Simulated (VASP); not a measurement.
# Rh (Im-3m) in VASP: a series of runs

One crystal, Rh, is run at these levels: PBE; tasks: density of states, electric field gradients.

All numbers are computed with VASP 6.6.1; they aren't measurements. Logs are shortened: lines on timing, memory, paths and dates and some standing lists are left out, and cuts for length are marked.

## Step 1: The crystal as given

The structure is cubic, space group Im-3m (No. 229). The conventional cell has a = 3.070 Å, b = 3.070 Å, c = 3.070 Å, α = 90.00°, β = 90.00°, γ = 90.00°. Around Rh (site symmetry m-3m) lie 8 Rh at 2.66 Å.

This isn't the form of Rh at room conditions, which is fcc.

## Step 2: Density of states, PBE

POSCAR

```
Rh
1.0
   -1.5352276118      1.5352276118      1.5352276118
    1.5352276118     -1.5352276118      1.5352276118
    1.5352276118      1.5352276118     -1.5352276118
Rh
1
Direct
    0.0000000000      0.0000000000      0.0000000000
```

INCAR.step1

```
ALGO = Normal
EDIFF = 1E-6
ENCUT = 520
GGA = PE
ISIF = 2
ISMEAR = -1
LASPH = T
LCHARG = T
LMAXMIX = 4
LREAL = F
LWAVE = F
NBANDS = 14
NELM = 100
PREC = Accurate
SIGMA = 0.05
```

KPOINTS.step1

```
k-points
0
Gamma
  16 16 16
```

INCAR.step2

```
ALGO = Normal
EDIFF = 1E-6
ENCUT = 520
GGA = PE
ICHARG = 11
ISIF = 2
ISMEAR = -5
LASPH = T
LCHARG = F
LMAXMIX = 4
LORBIT = 11
LREAL = F
LWAVE = F
NEDOS = 2001
NELM = 100
PREC = Accurate
SIGMA = 0.05
```

KPOINTS.step2

```
k-points
0
Gamma
  24 24 24
```

Potentials or basis: VASP PAW PBE potentials, release 64 (Rh_pv).

Launch:

```
$ cat potpaw_PBE.64/Rh_pv/POTCAR > POTCAR
$ cp INCAR.step1 INCAR
$ cp KPOINTS.step1 KPOINTS
$ mpirun -np 1 vasp_std > vasp.out
$ cp INCAR.step2 INCAR
$ cp KPOINTS.step2 KPOINTS
$ mpirun -np 1 vasp_std > vasp.out
```

OUTCAR:

```text
EDIFF = 1E-6
   ENCUT = 520
   GGA = PE
   ICHARG = 11
   ISIF = 2
   ISMEAR = -5
   LASPH = T
   LORBIT = 11
   LREAL = F
   NELM = 100
   PREC = Accurate

 ion  position               nearest neighbor table
   1  0.000  0.000  0.000-

  LATTYP: Found a body centered cubic cell.
 ALAT       =     3.0704552236

  Lattice vectors:

 A1 = (  -1.5352276118,   1.5352276118,   1.5352276118)
 A2 = (   1.5352276118,  -1.5352276118,   1.5352276118)
 A3 = (   1.5352276118,   1.5352276118,  -1.5352276118)

Analysis of symmetry for initial positions (statically):
=====================================================================
 Subroutine PRICEL returns:
 Original cell was already a primitive cell.

 Routine SETGRP: Setting up the symmetry group for a
 body centered cubic supercell.

 Subroutine GETGRP returns: Found 48 space group operations
 (whereof 48 operations were pure point group operations)
 out of a pool of 48 trial point group operations.

The static configuration has the point symmetry O_h .

Analysis of symmetry for dynamics (positions and initial velocities):
=====================================================================
 Subroutine PRICEL returns:
 Original cell was already a primitive cell.

 Routine SETGRP: Setting up the symmetry group for a
 body centered cubic supercell.

 Subroutine GETGRP returns: Found 48 space group operations
 (whereof 48 operations were pure point group operations)
 out of a pool of 48 trial point group operations.

The dynamic configuration has the point symmetry O_h .

 Subroutine INISYM returns: Found 48 space group operations
 (whereof 48 operations are pure point group operations),
 and found     1 'primitive' translations

----------------------------------------------------------------------------------------

                                     Primitive cell

  volume of cell :      14.4737

  direct lattice vectors                    reciprocal lattice vectors
    -1.535227612  1.535227612  1.535227612     0.000000000  0.325684606  0.325684606
     1.535227612 -1.535227612  1.535227612     0.325684606  0.000000000  0.325684606
     1.535227612  1.535227612 -1.535227612     0.325684606  0.325684606  0.000000000

  length of vectors
     2.659092225  2.659092225  2.659092225     0.460587587  0.460587587  0.460587587

  position of ions in fractional coordinates (direct lattice)
     0.000000000  0.000000000  0.000000000

  ion indices of the primitive-cell ions
   primitive index   ion index
                 1           1

----------------------------------------------------------------------------------------

 KPOINTS: k-points

Automatic generation of k-mesh.
 Grid dimensions read from file:
 generate k-points for:   24   24   24

 Generating k-lattice:

  Cartesian coordinates                     Fractional coordinates (reciprocal lattice)
     0.000000000  0.013570192  0.013570192     0.041666667  0.000000000  0.000000000
     0.013570192  0.000000000  0.013570192     0.000000000  0.041666667  0.000000000
     0.013570192  0.013570192  0.000000000     0.000000000  0.000000000  0.041666667

  Length of vectors
     0.019191149  0.019191149  0.019191149

  Shift w.r.t. Gamma in fractional coordinates (k-lattice)
     0.000000000  0.000000000  0.000000000

 TETIRR: Found  16469 inequivalent tetrahedra from    82944

 Subroutine IBZKPT returns following result:
 ===========================================

 Found    413 irreducible k-points:

 Following reciprocal coordinates:
            Coordinates               Weight
  0.000000  0.000000  0.000000      1.000000
  0.041667  0.000000  0.000000     12.000000
  0.083333  0.000000  0.000000     12.000000
  0.125000  0.000000  0.000000     12.000000
  0.166667  0.000000  0.000000     12.000000
  0.208333  0.000000  0.000000     12.000000
[... 16 lines left out ...]
  0.416667  0.041667  0.000000     48.000000
  0.458333  0.041667 -0.000000     48.000000
 [... further k-points ...]
   k-points           NKPTS =    413   k-points in BZ     NKDIM =    413   number of bands    NBANDS=     11
   number of dos      NEDOS =   2001   number of ions     NIONS =      1
   total plane-waves  NPLWV =   8000
   dimension x,y,z NGX =    20 NGY =   20 NGZ =   20
   dimension x,y,z NGXF=    40 NGYF=   40 NGZF=   40
   ions per type =               1
   NGX,Y,Z   is equivalent  to a cutoff of  12.50, 12.50, 12.50 a.u.
   NGXF,Y,Z  is equivalent  to a cutoff of  25.01, 25.01, 25.01 a.u.
 SYSTEM =  unknown system
   PREC   = accura    normal or accurate (medium, high low for compatibility)
   ISTART =      0    job   : 0-new  1-cont  2-samecut
   ICHARG =     11    charge: 1-file 2-atom 10-const
   ISPIN  =      1    spin polarized calculation?
   LNONCOLLINEAR =      F non collinear calculations
   LSORBIT =      F    spin-orbit coupling
   LASPH  =      T    aspherical Exc in radial PAW
   ENCUT  =  520.0 eV  38.22 Ry    6.18 a.u.   4.94  4.94  4.94*2*pi/ulx,y,z
   NELM   =    100;   NELMIN=  2; NELMDL=  0     # of ELM steps
   EDIFF  = 0.1E-05   stopping-criterion for ELM
   LREAL  =      F    real-space projection
   EDIFFG = 0.1E-04   stopping-criterion for IOM
   NSW    =      0    number of steps for IOM
   IBRION =     -1    ionic relax: 0-MD 1-quasi-New 2-CG
   NFREE  =      0    steps in history (QN), initial steepest desc. (CG)
   ISIF   =      2    stress and relaxation
   ISYM   =      2    0-nonsym 1-usesym 2-fastsym
   POTIM  = 0.5000    time-step for ionic-motion
   TEBEG  =    0.0;   TEEND  =   0.0 temperature during run
   PSTRESS=    0.0 pullay stress
   NELECT =      15.0000    total number of electrons
   NUPDOWN=      -1.0000    fix difference up-down
   EMIN   =  10.00;   EMAX   =-10.00  energy-range for DOS
   EFERMI =   0.00;   METHOD = LEGACY
   ISMEAR =    -5;   SIGMA  =   0.05  broadening in eV -4-tet -1-fermi 0-gaus
   EFERMI_NEDOS =   21; number of points for ismear=-14 and -15
   IALGO  =     38    algorithm
   IMIX   =      4    mixing-type and parameters
     AMIX     =   0.40;   BMIX     =  1.00
     AMIX_MAG =   1.60;   BMIX_MAG =  1.00
  volume/ion in A,a.u.               =      14.47        97.67
  Fermi-wavevector in a.u.,A,eV,Ry     =   1.656707  3.130723 37.343631  2.744679
  Thomas-Fermi vector in A             =   2.744586
   LORBIT       =     11    0 simple, 1 ext, 2 COOP (PROOUT), +10 PAW based schemes
   GGA     = PE    functional components
   LHFCALC =     F    Hartree Fock is set to
   AEXX    =    0.0000 exact exchange contribution
   IVDW    =     0    specifies the selected vdW correction
   LEPSILON=     F    determine dielectric tensor
   LRPA    =     F    only Hartree local field effects (RPA)
 non-spin polarized calculation
 Fermi weights with tetrahedron method with Bloechl corrections
  energy-cutoff  :      520.00
  volume of cell :       14.47
 maximum number of plane-waves:       402

 number of electron      15.0000005 magnetization

 Free energy of the ion-electron system (eV)
  ---------------------------------------------------
  ext. energy  EPLUGINS =         0.00000000
  ---------------------------------------------------
  free energy    TOTEN  =        -6.90301389 eV

  energy without entropy =       -6.90301389  energy(sigma->0) =       -6.90301389

 E-fermi :  10.8062     XC(G=0): -13.6842

 val. band max:       10.8489403586   @ k =  -0.3750  -0.3750   0.1250
 cond. band min:      10.7697125829   @ k =  -0.3333   0.3333   0.3333
 fundamental gap:     -0.0792277757
 Fermi energy:        10.8061868935

 k-point     1 :       0.0000    0.0000    0.0000
  band No.  band energies     occupation
      1     -35.1511      2.00000
      2     -35.1511      2.00000
      3     -35.1511      2.00000
      4       3.4107      2.00000
      5       8.0781      2.00000
      6       8.0781      2.00000
      7       8.0781      2.00000
      8      10.4023      2.00000
      9      10.4023      2.00000
     10      29.2603      0.00000
     11      29.2603      0.00000

 k-point     2 :       0.0417    0.0000    0.0000
  band No.  band energies     occupation
      1     -35.1621      2.00000
      2     -35.1548      2.00000
      3     -35.1511      2.00000
      4       3.4817      2.00000
      5       8.0499      2.00000
      6       8.0781      2.00000
      7       8.1336      2.00000
      8      10.3662      2.00000
      9      10.4042      2.00000
     10      29.2860      0.00000
     11      29.2903      0.00000

 k-point     3 :       0.0833    0.0000    0.0000
  band No.  band energies     occupation
      1     -35.1944      2.00000
      2     -35.1655      2.00000
      3     -35.1510      2.00000
      4       3.6903      2.00000
      5       7.9682      2.00000
      6       8.0757      2.00000
      7       8.2984      2.00000
      8      10.2709      2.00000
      9      10.4103      2.00000
     10      29.3401      0.00000
     11      29.4596      0.00000

 k-point     4 :       0.1250    0.0000    0.0000
  band No.  band energies     occupation
      1     -35.2456      2.00000
      2     -35.1826      2.00000
      3     -35.1510      2.00000
      4       4.0212      2.00000
      5       7.8410      2.00000
      6       8.0678      2.00000
      7       8.5675      2.00000
      8      10.1508      2.00000
      9      10.4222      2.00000
     10      29.2328      0.00000
     11      29.3545      0.00000

 k-point     5 :       0.1667    0.0000    0.0000
  band No.  band energies     occupation
      1     -35.3118      2.00000
      2     -35.2048      2.00000
      3     -35.1509      2.00000
      4       4.4426      2.00000
      5       7.6798      2.00000
      6       8.0621      2.00000
      7       8.9324      2.00000
      8      10.0492      2.00000
      9      10.4415      2.00000
     10      28.8417      0.00000
     11      29.1837      0.00000
[... 211 lines left out ...]
 k-point    21 :       0.3333    0.0417    0.0000
  band No.  band energies     occupation
      1     -35.6572      2.00000
      2     -35.3240      2.00000
      3     -35.1551      2.00000
      4       5.5428      2.00000
      5       6.9053      2.00000
      6       9.5487      2.00000
      7      10.2428      2.00000
      8      10.6977      1.69812
      9      11.4606     -0.01060
     10      23.1571      0.00000
     11      26.4578      0.00000

 k-point    22 :       0.3750    0.0417   -0.0000
  band No.  band energies     occupation
      1     -35.7124      2.00000
      2     -35.3440      2.00000
      3     -35.1551      2.00000
      4       5.4612      2.00000
      5       6.7866      2.00000
      6      10.0502      2.00000
      7      10.4483      2.00000
      8      10.9200      0.13179
      9      12.0319      0.00000
     10      21.7561      0.00000
     11      25.9541      0.00000

 k-point    23 :       0.4167    0.0417    0.0000
  band No.  band energies     occupation
      1     -35.7512      2.00000
      2     -35.3581      2.00000
      3     -35.1551      2.00000
      4       5.3817      2.00000
      5       6.7043      2.00000
      6      10.2455      2.00000
      7      10.5593      2.00000
      8      11.3838     -0.05003
      9      12.5468      0.00000
     10      20.6013      0.00000
     11      25.6022      0.00000

 k-point    24 :       0.4583    0.0417   -0.0000
  band No.  band energies     occupation
      1     -35.7712      2.00000
      2     -35.3653      2.00000
      3     -35.1551      2.00000
      4       5.3355      2.00000
      5       6.6623      2.00000
      6      10.3208      2.00000
      7      10.5862      2.00000
      8      11.7075     -0.00092
      9      12.8989      0.00000
     10      19.9101      0.00000
     11      25.4216      0.00000

 [... further k-points ...]

------------------------ aborting loop because EDIFF is reached ----------------------------------------

  FORCE on cell =-STRESS in cart. coord.  units (eV):
  Direction    XX          YY          ZZ          XY          YZ          ZX
  --------------------------------------------------------------------------------------
  -------------------------------------------------------------------------------------
  Total        0.1163207      0.1163207      0.1163207      0.0000000      0.0000000      0.0000000
  in kB       12.8762480     12.8762480     12.8762480      0.0000000      0.0000000      0.0000000
  external PRESSURE =      12.8762480 kB  Pullay stress =       0.0000000 kB

 VOLUME and BASIS-vectors are now :
 -----------------------------------------------------------------------------
  energy-cutoff  :      520.00
  volume of cell :       14.47
      direct lattice vectors                 reciprocal lattice vectors
    -1.535227612  1.535227612  1.535227612     0.000000000  0.325684606  0.325684606
     1.535227612 -1.535227612  1.535227612     0.325684606  0.000000000  0.325684606
     1.535227612  1.535227612 -1.535227612     0.325684606  0.325684606  0.000000000

 POSITION                                       TOTAL-FORCE (eV/Angst)
 -----------------------------------------------------------------------------------
      0.00000      0.00000      0.00000        -0.000000     -0.000000      0.000000
 -----------------------------------------------------------------------------------
    total drift:                               -0.000000      0.000000     -0.000000

  FREE ENERGIE OF THE ION-ELECTRON SYSTEM (eV)
  ---------------------------------------------------
  free  energy   TOTEN  =        -6.9030138907 eV

  energy  without entropy=       -6.9030138907  energy(sigma->0) =       -6.90301389

 total charge

# of ion       s       p       d       tot
------------------------------------------
    1        0.381   6.251   7.096  13.727
```

Run time: 28 s. Hardware: 1 thread of Intel Xeon 6975P-C (Granite Rapids), shared host; peak memory 0.2 GiB.

Results:

| Item | Value |
| --- | --- |
| Valence electrons inside the program's atomic spheres | Rh 13.73 |

States per cell in windows of 0.5 eV (zero at the Fermi level; states under -8 eV left out):
```tsv
from (eV)	total	Rh1_d	Rh1_p	Rh1_s
-8.0	0.00	0.00	0.00	0.00
-7.5	0.01	0.00	0.00	0.01
-7.0	0.03	0.00	0.00	0.02
-6.5	0.05	0.00	0.00	0.03
-6.0	0.07	0.01	0.00	0.03
-5.5	0.49	0.27	0.01	0.09
-5.0	0.88	0.57	0.03	0.09
-4.5	0.81	0.60	0.03	0.04
-4.0	1.11	0.92	0.03	0.00
-3.5	0.65	0.54	0.02	0.01
-3.0	0.97	0.74	0.05	0.02
-2.5	0.48	0.34	0.04	0.01
-2.0	0.40	0.31	0.02	0.01
-1.5	0.62	0.54	0.02	0.01
-1.0	1.10	1.00	0.02	0.01
-0.5	1.40	1.32	0.01	0.01
0.0	0.73	0.66	0.02	0.01
0.5	0.55	0.49	0.02	0.01
1.0	0.29	0.24	0.01	0.01
1.5	0.12	0.07	0.01	0.01
2.0	0.13	0.07	0.02	0.01
2.5	0.13	0.07	0.02	0.01
3.0	0.12	0.06	0.02	0.01
3.5	0.13	0.06	0.03	0.01
4.0	0.12	0.05	0.03	0.01
4.5	0.12	0.05	0.03	0.01
5.0	0.10	0.04	0.03	0.01
5.5	0.10	0.04	0.03	0.01
6.0	0.09	0.03	0.03	0.01
6.5	0.08	0.02	0.03	0.01
7.0	0.07	0.02	0.02	0.00
7.5	0.06	0.02	0.02	0.00
```

Caveat: tetrahedron occupations give inexact forces and stress in metals.

[end of part 1 of 3]
